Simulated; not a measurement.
# CdO: properties of a relaxed candidate, part 4 of 4

Aim: for this structure of CdO, fit an equation of state.

DFT PBE, scalar-relativistic, plane waves, PAW. The steps go on from the part before.

### 11 Point at V/V0 = 1.10

Input file input.yaml:

```yaml
crystal:
  lattice:
    - [3.7610806963, 0.0, 0.0]
    - [-1.8805403481, 3.2571914287, 0.0]
    - [0.0, 0.0, 12.152032999]
  atoms:
    - { symbol: Cd, position: [0.6666666667, 0.3333333333, 0.8444682639] }
    - { symbol: Cd, position: [0.3333333333, 0.6666666667, 0.3444682639] }
    - { symbol: Cd, position: [0.0, 0.0, 0.5948901935] }
    - { symbol: Cd, position: [0.0, 0.0, 0.0948901935] }
    - { symbol: O, position: [0.6666666667, 0.3333333333, 0.6555629801] }
    - { symbol: O, position: [0.3333333333, 0.6666666667, 0.1555629801] }
    - { symbol: O, position: [0.0, 0.0, 0.4050785625] }
    - { symbol: O, position: [0.0, 0.0, 0.9050785625] }
basis:
  ecutwfc: 420
kpoints:
  mp_grid: { grid: [12, 12, 4] }
hamiltonian:
  xc: pbe
scf:
  occupations: { method: gaussian, width: 0.1 }
output:
  forces: true
  stress: true
  eigenvalues: true
relax:
  adjacent_minimum: "off"
  f_tol: 0.01
  max_steps: 30
  cell: { stress_tol: 0.1, fix: [volume] }
```

Run with:

```console
dft run input.yaml --threads 4 --pin off --max-ram 8192MiB --backend cpu --events-out ev --progress --plain --runs-dir out
```

The log of the run:

```text
Warning: RAYON_NUM_THREADS=4 ignored (pool sized by the plan → 4); use --threads N
Engine: dft, aarch64-unknown-linux-gnu
Pseudopotentials: kind: paw
Pseudopotential: Cd, paw, valence charge 20, recommended cutoff 420 eV (normal), Cd.paw
Pseudopotential: O, paw, valence charge 6, recommended cutoff 420 eV (normal), O.paw
Functional definition: PBE
  parameter kappa = 0.804
  parameter beta = 0.06672455060314922
  exchange = pbe_x(kappa = kappa, mu = beta*pi^2/3)
  correlation = pbe_c(beta = beta)
Crystal: 8 atoms, lattice volume = 148.869 Å³
Basis set: ecut = 420 eV, 2909 PW (Γ), exchange–correlation on 54×54×180 points (8 copies of the dense FFT grid, shifted against one another)
Bands: 63, of which v1, the nominal top of the filled ones, is band 52 counted from 1 (51 counted from 0)
Symmetry: 12 space group operations
Space group: P63mc (ITA 186), of the structure as read, at distance tolerance 5.3e-5 Å
k-points: 57 of 576 (time reversal used)
Non-local potential: Cd, projectors of the file, l = 0: 3, l = 1: 2, l = 2: 2, l = 3: 1
Non-local potential: O, projectors of the file, l = 0: 2, l = 1: 2, l = 2: 1
PAW form: soft (Blöchl's): semilocal exchange-correlation on the pseudo side does not see the compensation charge
PAW one-centre angular grid: Cd, 590 points (default); XC on 64 Gauss nodes
PAW one-centre angular grid: O, 110 points (default); XC on 64 Gauss nodes
Initial density: superposition of atomic densities (neutral atoms: chi_scale 0, normalization atom), corrected by the library's trained network
Initial wavefunctions: pseudopotential atomic-orbital guess
Functional: x = pbe(κ = 0.804, μ = 0.2195149727645171), c = pbe(β = 0.06672455060314922)
SCF iter   1: F=—  HF=-35285.365349 eV  |F-HF|=—  |Δ(HF+E_count)|=         —  Δρ=1.32e-3  dr2=2.01e-3  ethr=1.77e-3  ⟨swp⟩=5.9  Hψ=12406  notcnv=0  defer=38
preconditioner: auto → Resta (q_TF=auto, 2.570 Å⁻¹)  ε∞=5.4  [insulator: Δε(μ)=0.375 eV  Ē_g=12.361 eV  σ=0.100 eV  W_gap=0.92  n_scr=50 (ndim 8)  ℏωp=25.8 eV  f_vac=0.171  D(μ)=0.11/eV (n_scr^D=0)  ε∞_Penn≈5.4]
SCF iter   2: F=—  HF=-35285.367922 eV  |F-HF|=—  |Δ(HF+E_count)|=   2.57e-3  Δρ=5.46e-4  dr2=2.51e-4  ethr=1.93e-6  ⟨swp⟩=2.1  Hψ=6217  notcnv=0  defer=45
SCF iter   3: F=—  HF=-35285.368169 eV  |F-HF|=—  |Δ(HF+E_count)|=   2.48e-4  Δρ=2.96e-4  dr2=8.74e-5  ethr=2.42e-7  ⟨swp⟩=2.0  Hψ=4838  notcnv=0  defer=45
SCF iter   4: F=—  HF=-35285.368340 eV  |F-HF|=—  |Δ(HF+E_count)|=   1.71e-4  Δρ=2.40e-4  dr2=7.10e-5  ethr=8.41e-8  ⟨swp⟩=2.0  Hψ=5358  notcnv=0  defer=45
SCF iter   5: F=—  HF=-35285.368369 eV  |F-HF|=—  |Δ(HF+E_count)|=   2.87e-5  Δρ=5.01e-5  dr2=4.74e-6  ethr=6.83e-8  ⟨swp⟩=2.0  Hψ=4531  notcnv=0  defer=45
SCF iter   6: F=—  HF=-35285.368372 eV  |F-HF|=—  |Δ(HF+E_count)|=   3.47e-6  Δρ=2.21e-5  dr2=1.02e-6  ethr=4.56e-9  ⟨swp⟩=2.6  Hψ=5256  notcnv=0  defer=45
SCF iter   7: F=—  HF=-35285.368373 eV  |F-HF|=—  |Δ(HF+E_count)|=   5.79e-7  Δρ=9.46e-6  dr2=1.39e-7  ethr=9.82e-10  ⟨swp⟩=2.0  Hψ=5031  notcnv=0  defer=45
SCF iter   8: F=-35285.368373 eV  HF=-35285.368373 eV  |F-HF|=1.33e-8  |Δ(HF+E_count)|=   1.00e-7  Δρ=2.20e-6  dr2=7.28e-9  ethr=9.62e-11  ⟨swp⟩=8.4  Hψ=12786  notcnv=0
SCF 1 converged in 8 iterations: F = -35285.368373 eV  dr2 = 7.28e-9
relax step   1: F+E_penalty+E_count = -35285.36837270 eV  Δ(F+E_penalty+E_count) = +0.000e0 eV  max|allowed force component| = 1.232e-2 eV/Å  Δτ_max = 0.0000 Å  P = -7.042 GPa  Ω = 148.869 Å³  fix = [volume]  reactions: volume -7.042 GPa  (8 SCF iters, dr2 threshold 1.00e-7 eV, accepted)
Initial density: handed on by an earlier stage of this run
Initial wavefunctions: those handed on with the density
iter 1 solved again at ethr=4.46e-8 eV; its pass at ethr=3.10e-3 eV (dr2=4.64e-5 eV) is discarded
SCF iter   1: F=—  HF=-35285.368428 eV  |F-HF|=—  |Δ(HF+E_count)|=         —  Δρ=2.52e-4  dr2=4.59e-5  ethr=4.46e-8  ⟨swp⟩=2.1  Hψ=14260  notcnv=0
preconditioner: auto → Resta (q_TF=auto, 2.570 Å⁻¹)  ε∞=5.4  [insulator: Δε(μ)=0.380 eV  Ē_g=12.360 eV  σ=0.100 eV  W_gap=0.92  n_scr=50 (ndim 8)  ℏωp=25.8 eV  f_vac=0.171  D(μ)=0.12/eV (n_scr^D=0)  ε∞_Penn≈5.4]
SCF iter   2: F=—  HF=-35285.368445 eV  |F-HF|=—  |Δ(HF+E_count)|=   1.73e-5  Δρ=1.25e-4  dr2=1.06e-5  ethr=4.41e-8  ⟨swp⟩=2.6  Hψ=5440  notcnv=0
SCF iter   3: F=—  HF=-35285.368442 eV  |F-HF|=—  |Δ(HF+E_count)|=   2.41e-6  Δρ=2.21e-5  dr2=6.99e-7  ethr=1.02e-8  ⟨swp⟩=2.0  Hψ=5248  notcnv=0
SCF iter   4: F=—  HF=-35285.368462 eV  |F-HF|=—  |Δ(HF+E_count)|=   1.95e-5  Δρ=2.33e-5  dr2=7.67e-7  ethr=6.72e-10  ⟨swp⟩=2.0  Hψ=5644  notcnv=0
SCF iter   5: F=—  HF=-35285.368462 eV  |F-HF|=—  |Δ(HF+E_count)|=   5.98e-8  Δρ=4.01e-6  dr2=2.96e-8  ethr=6.72e-10  ⟨swp⟩=2.0  Hψ=5209  notcnv=0
SCF iter   6: F=—  HF=-35285.368462 eV  |F-HF|=—  |Δ(HF+E_count)|=   1.41e-8  Δρ=3.73e-6  dr2=1.79e-8  ethr=9.12e-12  ⟨swp⟩=4.3  Hψ=10761  notcnv=0
SCF iter   7: F=-35285.368462 eV  HF=-35285.368462 eV  |F-HF|=2.91e-11  |Δ(HF+E_count)|=   2.67e-9  Δρ=7.31e-7  dr2=7.65e-10  ethr=9.12e-12  ⟨swp⟩=2.0  Hψ=12196  notcnv=0
SCF 2 converged in 7 iterations: F = -35285.368462 eV  dr2 = 7.65e-10
relax step   2: F+E_penalty+E_count = -35285.36846190 eV  Δ(F+E_penalty+E_count) = -8.920e-5 eV  max|allowed force component| = 4.953e-3 eV/Å  Δτ_max = 0.0018 Å  P = -7.039 GPa  Ω = 148.869 Å³  fix = [volume]  reactions: volume -7.039 GPa  (7 SCF iters, dr2 threshold 9.49e-9 eV, accepted)
Initial wavefunctions: pseudopotential atomic-orbital guess (no wavefunctions were taken with the density)
iter 1 solved again at ethr=9.63e-8 eV; its pass at ethr=3.10e-3 eV (dr2=1.00e-4 eV) is discarded
SCF iter   1: F=—  HF=-35285.368440 eV  |F-HF|=—  |Δ(HF+E_count)|=         —  Δρ=8.15e-6  dr2=1.71e-8  ethr=9.63e-8  ⟨swp⟩=3.0  Hψ=20624  notcnv=0
eigensolver tolerance schedule: the retry pair's looser diagonalisation over-reported the residual by 5851.24 of it (diagonalisation noise at 0.22 of the residual, at the tolerance the schedule requests for it); recorded, not acted on — ethr = c·dr2/N_el stays at c = 1.0e-1
preconditioner: auto → Resta (q_TF=auto, 2.570 Å⁻¹)  ε∞=5.4  [insulator: Δε(μ)=0.379 eV  Ē_g=12.360 eV  σ=0.100 eV  W_gap=0.92  n_scr=50 (ndim 8)  ℏωp=25.8 eV  f_vac=0.171  D(μ)=0.11/eV (n_scr^D=0)  ε∞_Penn≈5.4]
SCF iter   2: F=—  HF=-35285.368470 eV  |F-HF|=—  |Δ(HF+E_count)|=   3.02e-5  Δρ=4.09e-6  dr2=4.45e-9  ethr=1.65e-11  ⟨swp⟩=3.0  Hψ=8472  notcnv=0
SCF iter   3: F=—  HF=-35285.368470 eV  |F-HF|=—  |Δ(HF+E_count)|=   1.05e-8  Δρ=2.16e-6  dr2=1.26e-9  ethr=4.28e-12  ⟨swp⟩=2.4  Hψ=4779  notcnv=0
SCF iter   4: F=—  HF=-35285.368470 eV  |F-HF|=—  |Δ(HF+E_count)|=   4.69e-9  Δρ=8.49e-7  dr2=9.84e-10  ethr=1.21e-12  ⟨swp⟩=2.0  Hψ=5644  notcnv=0
SCF iter   5: F=-35285.368470 eV  HF=-35285.368470 eV  |F-HF|=1.46e-11  |Δ(HF+E_count)|=  1.24e-10  Δρ=1.66e-7  dr2=4.02e-11  ethr=1.00e-12  ⟨swp⟩=2.5  Hψ=10432  notcnv=0
SCF 3 converged in 5 iterations: F = -35285.368470 eV  dr2 = 4.02e-11
relax step   3: F+E_penalty+E_count = -35285.36847047 eV  Δ(F+E_penalty+E_count) = -8.570e-6 eV  max|allowed force component| = 4.915e-3 eV/Å  Δτ_max = 0.0000 Å  P = -7.039 GPa  Ω = 148.869 Å³  fix = [volume]  reactions: volume -7.039 GPa  stress off target by 1.51e-2 GPa on what of the cell is left free  SCF on the basis re-selected at this cell (its energy is not comparable with the rows above)  (5 SCF iters)
basis re-selected at this cell: Δ(F+E_penalty+E_count) = -8.570e-6 eV, ΔP = +0.000 GPa vs the last step (what re-selecting the basis moved, of the pressure what is left beyond the Pulay correction that the steps carried, after the strain that the cell walked since its last selection, with what the two solves' SCF thresholds leave and, on support functions, any second-order correction that the steps lacked; it is no measure of the basis error at this ecutwfc). This SCF's stress stands 1.51e-2 GPa from its target on what of the cell is left free (relax.cell.stress_tol is 1.00e-1 GPa) and its largest allowed force component is 4.91e-3 eV/Å (relax.f_tol is 1.00e-2 eV/Å): within both
SCF converged after 5 iterations
Free energy (F): -35285.368470 eV
Harris-Foulkes:  -35285.368470 eV  (|F-HF|=1.46e-11)
Internal energy: -35285.367896 eV  (E = F + TS)
E sigma→0 (E₀):  -35285.368183 eV
Entropy (-TS):   -0.000575 eV (-0.072 meV/atom)
Fermi energy:    7.008065 eV
--- Per-component energies (eV) ---
  E_band       = -1965.285389
  E_kinetic    = 2703.059840
  E_local      = -15472.096733  (includes V_loc(G=0)·N_el)
  E_nonlocal   = 332.484479
  E_hartree    = 7017.296266
  E_xc         = -994.461076
  E_vxc        = -1252.587438  (∫ρ·V_xc dr)
  E_paw        = -16969.185758  (= ΣΔE_a)
  E_vpaw       = -2310.747501  (= ΣTr[D̂ρ^β])
  E_aug_tail   = 0.009444  (compensation charges beyond the density's cutoff)
  E_ewald      = -11902.474357
  E_smearing   = -0.000575  (= −TS)
  E_closure    = -0.000000  (closes the sum)
  Σ components = -35285.368470   (vs F -35285.368470, Δ=0.00e0)
--- Forces (eV/Å), atoms counted from 1 ---
  atom   1  Cd     0.00000000    -0.00000000    -0.00435213
  atom   2  Cd    -0.00000000     0.00000000    -0.00435213
  atom   3  Cd    -0.00000000     0.00000000    -0.00491381
  atom   4  Cd     0.00000000    -0.00000000    -0.00491381
  atom   5  O     -0.00000000     0.00000000     0.00489779
  atom   6  O      0.00000000    -0.00000000     0.00489779
  atom   7  O     -0.00000000     0.00000000     0.00437132
  atom   8  O      0.00000000    -0.00000000     0.00437132
  max |Σ_I F_I| component: 6.33e-6 eV/Å
--- Stress (GPa, compression-positive) ---
       -7.031362      -0.000000      -0.000000
       -0.000000      -7.031362      -0.000000
       -0.000000      -0.000000      -7.053979
  P = ⅓ Tr σ = -7.0389 GPa (-70.389 kbar)
--- Band table (eV; the first three rows and the last of 57) ---
  k-point 0: bands = ["-93.2536", "-93.2536", "-93.2530", "-93.2530", "-54.3439", "-54.3431", "-54.3408", "-54.3401", "-54.3375", "-54.3375", "-54.3372", "-54.3372", "-54.3371", "-54.3371", "-54.3369", "-54.3369", "-9.2507", "-9.1490", "-9.1444", "-9.0473", "0.2292", "0.2292", "0.2397", "0.2918", "0.2918", "0.3178", "0.3178", "0.3684", "0.3684", "0.4575", "0.4589", "0.7829", "0.7829", "0.8099", "0.8099", "0.8622", "0.8622", "0.9106", "0.9106", "1.0170", "3.5382", "4.8899", "4.8938", "6.3954", "6.3954", "6.6522", "6.6522", "6.6590", "6.6590", "6.6685", "6.8887", "6.9085", "6.9085", "8.9128", "9.0157", "10.7095", "13.0573", "15.1930", "15.3790", "18.1160", "18.1160", "18.2298", "18.2298"]
  k-point 1: bands = ["-93.2536", "-93.2536", "-93.2530", "-93.2530", "-54.3438", "-54.3433", "-54.3407", "-54.3402", "-54.3375", "-54.3375", "-54.3373", "-54.3373", "-54.3371", "-54.3371", "-54.3369", "-54.3369", "-9.2426", "-9.1860", "-9.1080", "-9.0547", "0.2355", "0.2355", "0.2496", "0.2756", "0.2756", "0.3319", "0.3319", "0.3497", "0.3635", "0.3635", "0.6100", "0.7865", "0.7865", "0.8051", "0.8051", "0.8704", "0.8704", "0.9042", "0.9042", "0.9491", "3.6624", "4.4179", "5.3692", "6.2939", "6.4158", "6.4158", "6.5570", "6.5570", "6.7530", "6.7530", "6.8894", "6.8894", "7.2874", "8.3747", "9.5527", "10.5303", "13.2550", "14.4419", "16.2556", "18.1357", "18.1357", "18.2136", "18.2194"]
  k-point 2: bands = ["-93.2536", "-93.2536", "-93.2530", "-93.2530", "-54.3435", "-54.3435", "-54.3404", "-54.3404", "-54.3374", "-54.3374", "-54.3374", "-54.3374", "-54.3370", "-54.3370", "-54.3370", "-54.3370", "-9.2198", "-9.2198", "-9.0759", "-9.0759", "0.2526", "0.2526", "0.2526", "0.2526", "0.2832", "0.2832", "0.3503", "0.3503", "0.3503", "0.3503", "0.7889", "0.7889", "0.7953", "0.7953", "0.7953", "0.7953", "0.8882", "0.8882", "0.8882", "0.8882", "3.9855", "3.9855", "5.8364", "5.8364", "6.4725", "6.4725", "6.4725", "6.4725", "6.8349", "6.8349", "6.8349", "6.8349", "7.8123", "7.8123", "10.0978", "10.0978", "13.7541", "13.7541", "17.2860", "17.2860", "18.1815", "18.1815", "18.1815"]
  k-point 56: bands = ["-93.2535", "-93.2535", "-93.2529", "-93.2529", "-54.3430", "-54.3430", "-54.3408", "-54.3408", "-54.3389", "-54.3389", "-54.3387", "-54.3387", "-54.3386", "-54.3386", "-54.3383", "-54.3383", "-9.0057", "-9.0057", "-9.0037", "-9.0037", "0.3426", "0.3426", "0.5230", "0.5230", "0.5537", "0.5537", "0.5882", "0.5882", "0.7752", "0.7752", "0.7800", "0.7800", "0.7999", "0.7999", "0.8662", "0.8662", "1.1861", "1.1861", "1.1948", "1.1948", "3.9917", "3.9917", "4.1206", "4.1206", "4.9179", "4.9179", "5.4102", "5.4102", "5.8912", "5.8912", "6.0080", "6.0080", "12.4457", "12.4457", "12.4500", "12.4500", "13.4077", "13.4077", "13.7604", "13.7604", "14.6160", "14.6160", "15.1258"]
--- Relaxed structure (2 steps of the walk, 2 accepted, 1 SCFs on fresh bases) ---
  F+E_penalty+E_count = -35285.36847047 eV   max|allowed force component| = 4.915e-3 eV/Å   (the final SCF, on the basis selected at the relaxed cell)
  cell:  # Å, volume = 148.8692 Å³
    - [3.75900948611485, -2.885161330690889e-11, 7.118420134797671e-37]
    - [-1.8795047430324388, 3.2553977080565737, -3.5592100673515194e-37]
    - [2.2999580004658708e-36, 0.0, 12.16542820266625]
  atoms:
    - { symbol: Cd, position: [0.6666666666666667, 0.3333333333333333, 0.8443164347746714] }
    - { symbol: Cd, position: [0.33333333333333326, 0.6666666666666667, 0.34431643477467166] }
    - { symbol: Cd, position: [-6.219228345889686e-35, 4.730283709855684e-34, 0.5948139273157546] }
    - { symbol: Cd, position: [1.9751831728722782e-34, -2.3651418549130922e-34, 0.09481392731575462] }
    - { symbol: O, position: [0.6666666666666667, 0.3333333333333333, 0.6556967630243224] }
    - { symbol: O, position: [0.33333333333333326, 0.6666666666666667, 0.15569676302432248] }
    - { symbol: O, position: [2.53159963862388e-34, 1.1037328656365228e-33, 0.4051728748852511] }
    - { symbol: O, position: [8.699336296013308e-35, -8.672186801404483e-34, 0.905172874885251] }
```

It took 43 s on 4 threads of Arm Neoverse V2, shared host; peak memory 0.71 GiB.

Relaxation path:

| step | E - E(step 1) (eV/cell) | largest force component (eV/Å) | pressure (GPa) | volume (Å³) |
| --- | --- | --- | --- | --- |
| 1 | 0.0000 | 0.0123 | -7.04 | 148.87 |
| 2 | -0.0001 | 0.0050 | -7.04 | 148.87 |
| 3 | -0.0001 | 0.0049 | -7.04 | 148.87 |

Step 1 is the start. Step 3 repeats the geometry before it on a plane-wave basis chosen anew for that cell, so its energy need not be comparable with the rows above.

|  | before | after | change |
| --- | --- | --- | --- |
| a (Å) | 3.761 | 3.759 | -0.1 % |
| b (Å) | 3.761 | 3.759 | -0.1 % |
| c (Å) | 12.152 | 12.165 | +0.1 % |
| volume (Å³/atom) | 18.61 | 18.61 | 0.0 % |
| shortest distance (Å) | 2.293 | 2.293 | 0.0 % |
| space group (0.01 Å) | P6_3mc | P6_3mc | same |

Forces and stress were held to the start's 12 operations: a distortion of lower symmetry was not tested.

### 12 Point at V/V0 = 0.88

Input file input.yaml:

```yaml
crystal:
  lattice:
    - [3.5250049787, 0.0, 0.0]
    - [-1.7625024893, 3.05274386, 0.0]
    - [0.0, 0.0, 11.0673784489]
  atoms:
    - { symbol: Cd, position: [0.6666666667, 0.3333333333, 0.8470463097] }
    - { symbol: Cd, position: [0.3333333333, 0.6666666667, 0.3470463097] }
    - { symbol: Cd, position: [0.0, 0.0, 0.5971313309] }
    - { symbol: Cd, position: [0.0, 0.0, 0.0971313309] }
    - { symbol: O, position: [0.6666666667, 0.3333333333, 0.6532462461] }
    - { symbol: O, position: [0.3333333333, 0.6666666667, 0.1532462461] }
    - { symbol: O, position: [0.0, 0.0, 0.4025761133] }
    - { symbol: O, position: [0.0, 0.0, 0.9025761133] }
basis:
  ecutwfc: 420
kpoints:
  mp_grid: { grid: [12, 12, 4] }
hamiltonian:
  xc: pbe
scf:
  occupations: { method: gaussian, width: 0.1 }
output:
  forces: true
  stress: true
  eigenvalues: true
relax:
  adjacent_minimum: "off"
  f_tol: 0.01
  max_steps: 30
  cell: { stress_tol: 0.1, fix: [volume] }
```

Run with:

```console
dft run input.yaml --threads 4 --pin off --max-ram 8192MiB --backend cpu --events-out ev --progress --plain --runs-dir out
```

The log of the run (excerpt; [...] marks lines left out):

```text
[...]
relax step  12: F+E_penalty+E_count = -35285.09031178 eV  Δ(F+E_penalty+E_count) = +7.456e-5 eV  max|allowed force component| = 3.914e-3 eV/Å  Δτ_max = 0.0000 Å  P = +8.016 GPa  Ω = 119.095 Å³  fix = [volume]  reactions: volume +8.016 GPa  stress off target by 3.62e-2 GPa on what of the [...]
SCF converged after 5 iterations
Free energy (F): -35285.090312 eV
[...]
E sigma→0 (E₀):  -35285.090057 eV
[...]
    - { symbol: Cd, position: [6.766358814315765e-19, 1.3532717628823411e-18, 0.1173043846695703] }
    - { symbol: O, position: [0.6666666666666666, 0.33333333333333315, 0.6353000447944823] }
    - { symbol: O, position: [0.3333333333333332, 0.6666666666666666, 0.13530004479448246] }
    - { symbol: O, position: [-7.548636650671494e-19, -1.5097273301557112e-18, 0.38007079585825215] }
    - { symbol: O, position: [-7.548636650671076e-19, -1.5097273301556307e-18, 0.8800707958582524] }
```

Wall time 2.1 min (4 threads of Arm Neoverse V2, shared host); peak memory 0.64 GiB.

### 13 Fit of the equation of state

| volume (Å³/atom) | energy above the lowest point (meV/atom) | pressure (GPa) | gap on the mesh (eV) |
| --- | --- | --- | --- |
| 14.887 | 75.4 | 8.02 | 0.00 |
| 15.394 | 46.7 | 10.64 | 0.00 |
| 15.902 | 19.7 | 6.57 | 0.00 |
| 16.409 | 4.7 | 3.03 | 0.00 |
| 16.917 | 0.0 | 0.00 | 0.00 |
| 17.424 | 4.1 | -2.54 | 0.00 |
| 17.932 | 15.7 | -4.69 | 0.00 |
| 18.609 | 40.6 | -7.04 | 0.00 |

### 14 Summary of results

What follows sums up all 4 parts.

| quantity | value |
| --- | --- |
| equation of state | no sound fit |

In words: A single Birch-Murnaghan curve does not pin these points down (rms 1.32 meV/atom, B' 0.4), so no bulk modulus is given. The final runs have no spin polarisation, so no magnetic state was tried and one may lie lower.
